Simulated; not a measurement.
# PtC2: rattling a relaxed structure

The calculation used DFT PBE, scalar-relativistic, plane waves, PAW. Cutoff 420 eV; k points 8×8×8 on the computed 6-atom cell (Γ-centred); Gaussian smearing, width 0.10 eV; no spin polarisation.

The cell below (6 atoms, Fd-3m (No. 227)) is relaxed within its symmetry. It is a trial structure, and others of PtC2 can lie lower.

```yaml
crystal:
  lattice:
    - [0.00000, 4.36688, 4.36688]
    - [4.36688, 0.00000, 4.36688]
    - [4.36688, 4.36688, 0.00000]
  atoms:
    - { symbol: Pt, position: [0.00000, 0.00000, 0.00000] }
    - { symbol: Pt, position: [0.25000, 0.25000, 0.25000] }
    - { symbol: C, position: [0.12500, 0.12500, 0.12500] }
    - { symbol: C, position: [0.62500, 0.12500, 0.12500] }
    - { symbol: C, position: [0.12500, 0.12500, 0.62500] }
    - { symbol: C, position: [0.12500, 0.62500, 0.12500] }
```

For the test it was strained at random by about 1.5 %, the atoms were moved at random (σ = 0.15 Å), and all was relaxed without symmetry on a coarse k mesh with 0.1 eV smearing.

The k mesh leaves about 4 meV/atom of noise in metals. Spin–orbit coupling is left out.

(1) What happens?

Answers

(1) It returns to Fd-3m (No. 227), within 1 meV/atom of the start's energy. So it is a local minimum, stable against the distortions that fit this cell and this draw; softer or longer ones aren't excluded.

Cost: 3 runs of about 2.8 core-minutes in all, on Intel Xeon 6975P-C (Granite Rapids) (shared hosts).